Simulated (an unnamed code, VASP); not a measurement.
# Two plane-wave programs on SnS

```
Sn S
1.0
     0.00000    2.84000    2.84000
     2.84000    0.00000    2.84000
     2.84000    2.84000    0.00000
Sn S
1 1
Cartesian
  0.0000 0.0000 0.0000
  2.8400 2.8400 2.8400
```

Measurements of this composition are mostly on another form, of space group No. 62.

Alike in both runs: task single point; functional LDA; k mesh 6 × 6 × 6; occupations gaussian, width 0.05 eV; no spin polarisation.

|  | VASP | unnamed code |
| --- | --- | --- |
| version | VASP 6.6.1 | unnamed code |
| potentials or method | VASP PAW LDA potentials, release 64 (Sn_d, S) | scalar-relativistic, plane waves, PAW |
| plane-wave cutoff (eV) | 520 | 420 |
| valence electrons in the cell | 20 | 20 |

```csv
,VASP,unnamed code,unnamed code less VASP
gap on the k mesh at the Fermi level (eV),1.01,0.99,-0.022
least direct gap on the mesh (eV),1.01,0.99,-0.022
pressure (GPa),-0.1,-0.1,-0.05
```

Caveats: spin-orbit coupling is left out, which moves the levels of the heavy elements. A k mesh can miss the band edges.

Run times:

|  | VASP | unnamed code |
| --- | --- | --- |
| wall time | not given | 0.38 s |
| run on | 1 core | 1 thread |
| processor | Intel Xeon 6975P-C (Granite Rapids) | AMD EPYC 9R45 (Zen 5) |
| launch command | `mpirun -np 1 vasp_std > vasp.out` | `dft run input.yaml --threads 1 --pin off --max-ram 1228MiB --backend cpu --events-out ev --progress --plain --runs-dir out` |

Each time is that of a single run on a shared host, so it is rough. A time includes anything else that the run computed. The unnamed code was a development build.
